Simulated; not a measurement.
# Ac (fcc): the equilibrium volume

Aim: the volume at which the pressure of Ac (fcc) vanishes. The run doesn't test whether this is the element's stable form.

Method: DFT PBE, scalar-relativistic, plane waves, PAW.

**1. Starting point**

The structure is cubic, space group Fm-3m (No. 225). Conventional cell: a = 5.590 Å, b = 5.590 Å, c = 5.590 Å, α = 90.00°, β = 90.00°, γ = 90.00°. Ac (site symmetry m-3m) is surrounded by 12 Ac at 3.95 Å.

As a file:

```
CELL_PARAMETERS angstrom
0.00000 2.79503 2.79503
2.79503 0.00000 2.79503
2.79503 2.79503 0.00000
ATOMIC_POSITIONS crystal
Ac 0.00000 0.00000 0.00000
```

**2. The first run**

File input.yaml:

```yaml
crystal:
  lattice:
    - [0.0, 2.7950261725, 2.7950261725]
    - [2.7950261725, 0.0, 2.7950261725]
    - [2.7950261725, 2.7950261725, 0.0]
  atoms:
    - { symbol: Ac, position: [0.0, 0.0, 0.0] }
basis:
  ecutwfc: 600
  ecutrho_ratio: 5
kpoints:
  mp_grid: { grid: [12, 12, 12] }
hamiltonian:
  xc: pbe
scf:
  occupations: { method: gaussian, width: 0.05 }
output:
  forces: true
  stress: true
  eigenvalues: true
```

Launch:

```
dft run input.yaml --threads 8 --pin off --max-ram 15360MiB --backend cpu --events-out ev --progress --plain --runs-dir out
```

Further steps of the session: A step to a new volume; A step to a new volume.

What does the calculation give? Wanted: volume; pressure; conventional cell; gap on the mesh.

**Answer**, as computed:

```
         quantity                                                                      value
           volume                                                             45.405 Å³/atom
         pressure                                                                   0.00 GPa
conventional cell  a = 5.663 Å, b = 5.663 Å, c = 5.663 Å, α = 90.00°, β = 90.00°, γ = 90.00°
  gap on the mesh                                                               none (metal)
```

What this shows: Over the 3 runs shown the cell moved from 43.67 to 45.41 Å³/atom, a change of +4.0 %, where the pressure is zero within 0.01 GPa. Spin–orbit coupling is left out, though the cell holds Ac; in elements this heavy it can shift levels and gaps by tenths of an eV.

Timing: 3 timed runs behind this (PBE single point) needed 0.62 to 0.67 s of wall time each, on 8 threads of Intel Xeon Platinum 8488C (Sapphire Rapids). The hosts were shared, and the program was a development build.
